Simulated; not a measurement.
**SnGe$_{2}$Se$_{3}$ (I4/mmm) at 2 levels of theory**

One geometry, relaxed with PBE; plane waves with PAW potentials, scalar-relativistic. No spin polarisation. Gaps are the least over mesh and band path; pressure is positive in compression.

```xyz
6
Lattice="-2.0563 2.0563 8.7230 2.0563 -2.0563 8.7230 2.0563 2.0563 -8.7230" Properties=species:S:1:pos:R:3 pbc="T T T"
Sn    0.0000    0.0000    8.7230
Ge    0.0000    0.0000   14.4658
Ge    0.0000    0.0000    2.9802
Se    0.0000    0.0000   11.7380
Se    0.0000    0.0000    0.0000
Se    0.0000    0.0000    5.7080
```

```json
{"level": "PBE", "cutoff (eV)": "420", "k mesh": "12×12×12", "gap (eV)": "0.04", "pressure (GPa)": "0.0"}
```

What comes out on the same cell with r2SCAN?

| level | cutoff (eV) | k mesh | gap (eV) | pressure (GPa) |
| --- | --- | --- | --- | --- |
| r2SCAN | 500 | 12×12×12 | 0.06 | -1.3 |

Another cell of SnGe2Se3 relaxed alike, in Cm, lies 25 meV/atom lower, so this cell isn't the stable form at this level.

It was reached by relaxing an invented guess, and it needn't be the stable form of this composition.

Wall times with 6 atoms in the input, where recorded: PBE single point, 2.3 min; PBE cell relaxation (2 runs), 2.3 to 2.7 min each; r2SCAN single point, 3.6 min. They ran on one thread of Intel Xeon 6975P-C (Granite Rapids). The times give a sense of scale, and aren't a controlled comparison. The hosts were shared, and the program was a development build.
